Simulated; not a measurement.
Cu Kα1 powder pattern (kinematic, no thermal factors).
```json
{"2θ (°)": "11.90", "relative intensity": "100"}
{"2θ (°)": "23.93", "relative intensity": "30"}
{"2θ (°)": "25.79", "relative intensity": "28"}
{"2θ (°)": "28.49", "relative intensity": "89"}
{"2θ (°)": "35.47", "relative intensity": "16"}
{"2θ (°)": "36.24", "relative intensity": "5"}
{"2θ (°)": "36.79", "relative intensity": "69"}
{"2θ (°)": "38.80", "relative intensity": "25"}
{"2θ (°)": "44.37", "relative intensity": "25"}
{"2θ (°)": "45.01", "relative intensity": "68"}
{"2θ (°)": "49.00", "relative intensity": "6"}
{"2θ (°)": "52.60", "relative intensity": "8"}
{"2θ (°)": "53.01", "relative intensity": "22"}
{"2θ (°)": "54.54", "relative intensity": "9"}
{"2θ (°)": "56.19", "relative intensity": "14"}
{"2θ (°)": "58.96", "relative intensity": "11"}
{"2θ (°)": "59.86", "relative intensity": "6"}
{"2θ (°)": "61.27", "relative intensity": "21"}
{"2θ (°)": "62.81", "relative intensity": "12"}
{"2θ (°)": "65.41", "relative intensity": "6"}
{"2θ (°)": "65.91", "relative intensity": "4"}
{"2θ (°)": "68.71", "relative intensity": "8"}
{"2θ (°)": "72.02", "relative intensity": "29"}
{"2θ (°)": "74.73", "relative intensity": "2"}
{"2θ (°)": "75.06", "relative intensity": "7"}
{"2θ (°)": "76.93", "relative intensity": "2"}
{"2θ (°)": "78.27", "relative intensity": "6"}
{"2θ (°)": "79.52", "relative intensity": "3"}
{"2θ (°)": "80.90", "relative intensity": "9"}
{"2θ (°)": "82.73", "relative intensity": "2"}
{"2θ (°)": "83.26", "relative intensity": "4"}
{"2θ (°)": "84.04", "relative intensity": "1"}
{"2θ (°)": "85.28", "relative intensity": "4"}
{"2θ (°)": "86.31", "relative intensity": "1"}
{"2θ (°)": "88.45", "relative intensity": "7"}
{"2θ (°)": "88.98", "relative intensity": "2"}
{"2θ (°)": "89.43", "relative intensity": "2"}
{"2θ (°)": "89.76", "relative intensity": "9"}
```

The pattern is computed from a structure relaxed with the program, DFT PBE, scalar-relativistic, plane waves, PAW, and for the lanthanide a 4f-in-core norm-conserving potential. No spin polarisation. Its elements are F, K, Sm.

Question: Give the structure.

Answer: KSmF4.
Space group P4/mmm (No. 123). a = 3.452 Å, b = 3.452 Å, c = 7.430 Å, α = 90.00°, β = 90.00°, γ = 90.00°
```
atom  site  symmetry       x       y       z
   K    1d     4/mmm  0.5000  0.5000  0.5000
  Sm    1a     4/mmm  0.0000  0.0000  0.0000
   F    2g       4mm  0.0000  0.0000  0.7044
   F    2h       4mm  0.5000  0.5000  0.1461
```

A pattern alone doesn't exclude other cells with like lines; this is the one computed.

It was reached by relaxing an invented guess, and it needn't be the stable form of this composition.

The lanthanide is trivalent by construction, without f bands, f moments or other valences.

Wall-clock times with 6 atoms in the input, where recorded: PBE single point, 56 s; PBE cell relaxation, 66 s. They ran on one thread of Arm Neoverse V1. Launch command: `dft run input.yaml --threads 1 --pin off --max-ram 2560MiB --backend cpu --events-out ev --progress --plain --runs-dir out`. Each time covers all that its run computed. The hosts were shared, so the times are rough. The program was a development build.
